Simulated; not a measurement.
Method: DFT PBE, scalar-relativistic, plane waves, PAW. All cells share a 420 eV cutoff and Γ-centred k meshes spaced at most about 0.3 Å⁻¹ (about 0.25 or finer for metals, 2π included). Spin is collinear.

All energies are static (0 K, no zero-point motion).

Two forms of CaTiV₂Cl were relaxed alike.

A. (parallel moments up to 0.9 μB)

```
CELL_PARAMETERS angstrom
3.63694 0.00000 0.00000
0.00000 3.63694 0.00000
0.00000 0.00000 7.30750
ATOMIC_POSITIONS crystal
Ca 0.50000 0.50000 0.00000
Ti 0.50000 0.50000 0.50000
V 0.00000 0.00000 0.65597
V 0.00000 0.00000 0.34403
Cl 0.00000 0.00000 0.00000
```

B. (parallel moments up to 0.6 μB)

```
CELL_PARAMETERS angstrom
3.75895 0.00000 0.00000
0.00000 3.75895 0.00000
0.00000 0.00000 8.30842
ATOMIC_POSITIONS crystal
Ca 0.00000 0.00000 0.00000
V 0.00000 0.00000 0.39120
V 0.00000 0.00000 0.60880
Ti 0.50000 0.50000 0.50000
Cl 0.50000 0.50000 0.00000
```

Question: Which arrangement of the elements on these sites is preferred, and by what margin?

Answer: A is lower, by 176 meV/atom. The two share one framework of sites and differ in which element sits where. A has space group P4/mmm (No. 123), 19.3 Å³/atom and no gap on its mesh; B has space group P4/mmm (No. 123), 23.5 Å³/atom and no gap. Counting Ca, Ti or V atoms around Cl (for each partner element, those within 1.25 times its shortest distance or 1.15 times the sum of covalent radii, where it is the nearest in units of that sum or under 1.3), A has Cl 6 and B has Cl 4. The denser one is the lower, and pressure would at first widen the difference. Both come from invented guesses. The lowest form computed isn't among them: it has space group P4mm (No. 99), 19.4 Å³/atom and lies 204 meV/atom below the best shown.

No Hubbard U is applied to the 3d shell of V. The magnetic state reached may not be the lowest.
